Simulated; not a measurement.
Theory: DFT PBE, scalar-relativistic, plane waves, PAW. Settings: cutoff 420 eV, Γ-centred meshes spaced at most about 0.3 Å⁻¹, and about 0.25 Å⁻¹ or finer for metals (2π included), Gaussian smearing. No spin polarisation in the final relaxations.

These are static total energies at zero pressure.

Compare these two cells of ZnCd3Te4, each relaxed at this level.

A.

```xyz
8
Lattice="4.5959 0.0000 0.0000 0.0000 4.5959 0.0000 0.0000 0.0000 13.0605" Properties=species:S:1:pos:R:3 pbc="T T T"
Zn    2.2979    2.2979    6.5302
Cd    0.0000    0.0000    9.6784
Cd    2.2979    2.2979    0.0000
Cd    0.0000    0.0000    3.3821
Te    2.2979    0.0000   11.3692
Te    0.0000    2.2979    1.6912
Te    2.2979    0.0000    5.0806
Te    0.0000    2.2979    7.9798
```

B.

```xyz
8
Lattice="4.2828 0.0000 0.0000 0.0000 4.2828 0.0000 0.0000 0.0000 12.0665" Properties=species:S:1:pos:R:3 pbc="T T T"
Zn    0.0000    0.0000    6.0333
Cd    0.0000    0.0000    0.0000
Cd    2.1414    2.1414    3.0437
Cd    2.1414    2.1414    9.0228
Te    0.0000    0.0000    3.1636
Te    2.1414    2.1414    6.0333
Te    0.0000    0.0000    8.9029
Te    2.1414    2.1414    0.0000
```

Problem. Which is lower in energy, and by how much?

Solution. A is lower, by 215 meV/atom. A has Zn and Cd ordered on zinc blende sites, space group P-4m2 (No. 115), 34.5 Å³/atom and a gap of 0.64 eV on its mesh; B has Zn and Cd ordered on rock salt sites, space group P4/mmm (No. 123), 27.7 Å³/atom and no gap. Counting Te atoms around Cd and Zn (those within 1.25 times the shortest such distance or 1.15 times the sum of covalent radii, 1.27 where that leaves under three), A has Zn 4, Cd 4 and B has Zn 6, Cd 6. The lower one is the more open, so pressure narrows the difference. Both come from invented guesses.

These runs have no spin–orbit coupling, which can matter for Te. Kohn–Sham gaps at this level usually fall short of measured ones. The missing spin–orbit coupling can work the other way here. Cells relaxed within their symmetry can be saddle points.

The preference for A reflects the directional, largely covalent bonding of Zn and Cd with Te. Four tetrahedral neighbours let the valence electrons fill bonding states built from cation s and p and Te p orbitals, leaving the antibonding states empty across a gap. The electronegativity difference is too small for the extra Madelung energy of six-fold coordination to repay the loss of these bonds. B packs more densely but has longer, weaker contacts, and its missing gap probably comes from Te p states overlapping cation s states at different points of the zone. The order agrees with the zinc blende structures of ZnTe and CdTe at ambient pressure. Within A, the Te layers lie closer to the Zn plane than to the Cd planes, as the smaller Zn requires in a shared in-plane lattice. The comparison supports tetrahedral over octahedral coordination for this composition, but not this particular cation order over a random alloy or separation into ZnTe and CdTe.

Of two of the runs behind this (PBE cell relaxation; inputs of 8 atoms), the shorter needed 5.2 min of wall time and the longer 11 min, on one thread of Intel Xeon at 2.5 GHz (Skylake/Cascade Lake). Launch command: `dft run input.yaml --threads 1 --pin off --max-ram 2560MiB --backend cpu --events-out ev --progress --plain --runs-dir out`. The hosts were shared, so the times are rough. The program was a development build.
